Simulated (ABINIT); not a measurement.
A calculation with ABINIT 10.8.3 (patched build) of TaC (ASE script, structure from a POSCAR):

Contents of run.py:

```python
import json, os
import numpy as np
from ase.units import GPa
from ase.calculators.abinit import Abinit, AbinitProfile
from ase.io import read

atoms = read('POSCAR')

profile = AbinitProfile(command='abinit', pp_paths=[os.path.abspath('pseudos')])
params = dict(
    pps='pawxml', xc='PBE',
    ecut=517.0163,
    pawecutdg=1034.0327,
    pawxcdev=0,
    kptopt=1,
    ngkpt=[10, 10, 9],
    nshiftk=1,
    shiftk=[0.0, 0.0, 0.0],
    ixc=11,
    nband=13,
    occopt=3,
    tsmear=0.05,
    nstep=100,
    tolvrs=1e-09,
    prtwf=0,
    prtden=0,
)

atoms.calc = Abinit(profile=profile, directory='run', **params)
energy = atoms.get_potential_energy()
forces = atoms.get_forces()
stress = atoms.get_stress()
print(f'energy {energy:.6f} eV')
print('forces (eV/A)')
print(np.round(forces, 5))
print('stress (GPa, Voigt, tension positive)', np.round(stress / GPa, 4))
json.dump(dict(energy=energy, forces=forces.tolist(), stress=stress.tolist(), cell=atoms.cell.tolist(), frac=atoms.get_scaled_positions(wrap=False).tolist()), open('results.json', 'w'))
```

Contents of POSCAR:

```
TaC
1.0
    3.0515200000      0.0000000000      0.0000000000
   -1.5257600000      2.6426900000      0.0000000000
    0.0000000000      0.0000000000      2.8783400000
Ta C
1 1
Direct
    0.6666700000      0.3333300000      0.0000000000
    0.3333300000      0.6666700000      0.5000000000
```

Potentials or basis: JTH PAW PBE v2.0.

Run with:

```sh
$ python run.py
```

The cell was built by a generator and needn't be a form met in nature.

Question: Write the same calculation in another form: native input, structure from a POSCAR.

Answer: As run:

run.abi

```
# Pseudopotentials
pp_dirpath "./"
pseudos "Ta.GGA_PBE-JTH.xml, C.GGA_PBE-JTH.xml"

# Structure
structure "poscar:POSCAR"
natom 2

# Plane-wave basis
ecut 517.016339 eV
pawecutdg 38.0
pawxcdev 0

# k points
kptopt 1
ngkpt 10 10 9
nshiftk 1
shiftk 0.0 0.0 0.0

# Exchange and correlation
ixc 11

# Bands and occupations
nband 13
occopt 3
tsmear 0.05 eV

# SCF cycle
nstep 100
tolvrs 1.0e-9

# Output
iomode 3
prtwf 0
prtden 0
prteig 0
prtebands 0
enunit 1
```

The input POSCAR:

```
TaC
1.0
    3.0515200000      0.0000000000      0.0000000000
   -1.5257600000      2.6426900000      0.0000000000
    0.0000000000      0.0000000000      2.8783400000
Ta C
1 1
Direct
    0.6666700000      0.3333300000      0.0000000000  Ta
    0.3333300000      0.6666700000      0.5000000000  C
```

Potentials or basis: JTH PAW PBE v2.0.

Run with:

```sh
$ abinit run.abi > log 2>&1
```

Both were run:

|  | ASE script, structure from a POSCAR | native input, structure from a POSCAR |
| --- | --- | --- |
| Pressure | 0.1 GPa | 0.1 GPa |
| Band gap on the k mesh | none (metal or under the smearing width) | none (metal or under the smearing width) |
| Valence electrons inside the program's atomic spheres | Ta 10.71; C 2.41 | Ta 10.71; C 2.41 |

Keys that steer only the numerical path or the files written may differ.

Of two timed runs behind this (PBE single point; inputs of 2 atoms), the shorter took 40 s of wall time and the longer 41 s, on one thread of Arm Neoverse V1. The hosts were shared, so the times are rough.
